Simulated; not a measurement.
Trial structure of MoW3, not yet relaxed:

```
CELL_PARAMETERS angstrom
2.91384 0.00000 0.00000
0.00000 2.91384 0.00000
0.00000 0.00000 8.24159
ATOMIC_POSITIONS crystal
Mo 0.50000 0.50000 0.00000
W 0.00000 0.00000 0.75000
W 0.00000 0.00000 0.25000
W 0.50000 0.50000 0.50000
```

These are results of DFT PBE, scalar-relativistic, plane waves, PAW, not measurements. Settings: cutoff 420 eV, Γ-centred mesh 6×6×2 on the computed 4-atom cell, Gaussian smearing of 0.10 eV; no spin polarisation.

Formation energies are uncorrected and refer to the elements' standard structures at the same level.

Problem. Estimate its pressure, forces and energy as it stands.

Solution. The pressure is -15.6 GPa (the mean over three directions, positive in compression), the largest force is 0.09 eV/Å, and the energy is +0.54 eV/atom against the elements. The shortest distance is 2.91 Å.

Problem. Is it a good guess?

Solution. A rough one: relaxing gains about 0.54 eV/atom (the start's value is from the coarse mesh, so the gain is rough) in 20 ionic steps and ends at 0.00 eV/atom on the finer mesh. The symmetry stays P4/mmm (No. 123). The volume per atom shrinks by 8.3 %, from 17.5 to 16.0 Å³. The shortest distance goes from 2.91 Å (Mo–W, Mo–Mo and W–W) to 2.75 Å (Mo–W). The ratio c/a of the conventional cell changes by a factor of 0.71. Conventional cell: a = 3.177 Å, c = 6.358 Å. Mo has 8 W at 2.75 Å, 4 Mo at 3.18 Å and 2 W at 3.18 Å; W on a site of symmetry 4mm has 4 Mo at 2.75 Å, 4 W at 2.75 Å and 6 W at 3.17–3.19 Å; around W on a site of symmetry 4/mmm lie 8 W at 2.75 Å, 4 W at 3.18 Å and 2 Mo at 3.18 Å.

The last run used a 14×14×8 mesh (in the run's order of axes) for its 4-atom cell and Gaussian smearing of 0.10 eV. The k mesh leaves some 4 meV/atom of noise in the energy of each metallic cell. These runs have no spin–orbit coupling, which can matter for W. The relaxation can't lower the symmetry of the start, and the grade says only how near the guess is to its own end. Symmetry constrained the relaxation, so the result can be a saddle point.

Wall times with 4 atoms in the input, where recorded: PBE single point (2 runs), 2.9 to 12 s each; PBE cell relaxation (3 runs), 16 to 88 s each. They ran on one thread of Intel Xeon at 2.7 GHz. Launch command: `dft run input.yaml --threads 1 --pin off --max-ram 2560MiB --backend cpu --events-out ev --progress --plain --runs-dir out`. The times give a sense of scale, and aren't a controlled comparison. The hosts were shared, so the times are rough. The program was a development build.
